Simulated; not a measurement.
# One structure, 3 elements: V3Sb, Nb3Sb, Ta3Sb

Plane-wave DFT with scalar-relativistic PAW potentials, cutoff 420 eV, Γ-centred meshes chosen by cell and gap, Gaussian smearing with energies taken to zero width. Every cell was relaxed (cell and atoms) in a run of its own, within the symmetry of its start. Functional: PBE.

All members share space group Pm-3m and the same sites; only the element on one set of sites changes (V, Nb, Ta). Members needn't be the stable form of their composition. Energies over the elements, where given, are against the elements' standard states in the same functional (H₂, N₂, O₂ and halogens uncorrected, Hg as a solid). The first member:

Space group Pm-3m (No. 221). a = 3.933 Å, b = 3.933 Å, c = 3.933 Å, α = 90.00°, β = 90.00°, γ = 90.00°
| atom | site | symmetry | x | y | z |
| --- | --- | --- | --- | --- | --- |
| V | 3c | 4/mm.m | 0.0000 | 0.5000 | 0.5000 |
| Sb | 1a | m-3m | 0.0000 | 0.0000 | 0.0000 |

| compound | V (Å³/atom) | a (Å) | energy over elements (eV/atom) |
| --- | --- | --- | --- |
| V3Sb | 15.21 | 3.933 | -0.063 |
| Ta3Sb | 18.71 | 4.214 | 0.018 |

Task: Predict the member with Nb.

Result: V (Å³/atom) 18.70, a (Å) 4.213, energy over elements (eV/atom) -0.148. Interpolating linearly in period between V and Ta would give 16.96 Å³/atom (9.3 % too small), with -0.022 eV/atom over the elements. Over the whole series the volume grows at each step down the group; all are metallic on the mesh; binding against the elements is strongest for Nb. Ta is hardly larger than Nb here (18.71 against 18.70 Å³/atom), as one expects from the lanthanide contraction and relativistic shrinking of 6s.

Spin-orbit coupling is left out, which matters for the bands of heavy elements.

Time and hardware: 7 timed runs behind this needed 4.7 to 43 s of wall time each (median 18 s), on one thread of Arm Neoverse V1 or Arm Neoverse V2 (where recorded). Launch command of the longest: `dft run input.yaml --threads 1 --pin off --max-ram 2560MiB --backend cpu --events-out ev --progress --plain --runs-dir out`. Some hosts were shared, so the times are rough. The program was a development build.
